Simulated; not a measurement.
Computed with an electronic-structure code, DFT PBE, scalar-relativistic, plane waves, PAW. Settings: cutoff 420 eV, Γ-centred meshes spaced at most about 0.3 Å⁻¹, and about 0.25 Å⁻¹ or finer for metals (2π included), Gaussian smearing. No spin polarisation in the final relaxations.

Temperature and zero-point effects are left out.

Compare these two cells of KNa3Ge, each relaxed at this level.

A.

```
K Na Ge
1.0
     5.79283    0.00000    0.00000
     0.00000    5.79283    0.00000
     0.00000    0.00000    5.79283
K Na Ge
1 3 1
Direct
  0.00000 0.00000 0.00000
  0.00000 0.50000 0.50000
  0.50000 0.00000 0.50000
  0.50000 0.50000 0.00000
  0.50000 0.50000 0.50000
```

B.

```
K Na Ge
1.0
     5.87515    0.00000    0.00000
     0.00000    5.87515    0.00000
     0.00000    0.00000    5.87515
K Na Ge
1 3 1
Cartesian
  2.9376 2.9376 2.9376
  0.0000 2.9376 2.9376
  2.9376 0.0000 2.9376
  2.9376 2.9376 0.0000
  0.0000 0.0000 0.0000
```

Question: Which placement of the atoms is lower in energy, and by how much?

Answer: A is lower, by 0.74 eV/atom. The two share one framework of sites and differ in which element sits where. A has the antiperovskite type, space group Pm-3m (No. 221), 38.9 Å³/atom and no gap on its mesh; B has the antiperovskite type, space group Pm-3m (No. 221), 40.6 Å³/atom and no gap. Counting K or Na atoms around Ge (for each partner element, those within 1.25 times its shortest distance or 1.15 times the sum of covalent radii, where it is the nearest in units of that sum or under 1.3; the shortest distance is added where it is long for a bond), A has Ge 6 and B has Ge 12 from 4.2 Å. The denser one is the lower, and pressure would at first widen the difference. Both come from invented guesses.

The zero gap of Pm-3m at 38.9 Å³/atom may come from the functional, which often closes small gaps. Cells relaxed within their symmetry can be saddle points.

Cost: of two of the runs behind this (PBE cell relaxation; inputs of 5 atoms), the shorter took 16 s of wall time and the longer 23 s, on one thread of Intel Xeon 6975P-C (Granite Rapids). Launch command: `dft run input.yaml --threads 1 --pin off --max-ram 2048MiB --backend cpu --events-out ev --progress --plain --runs-dir out`. The hosts were shared with other jobs. The program was a development build.
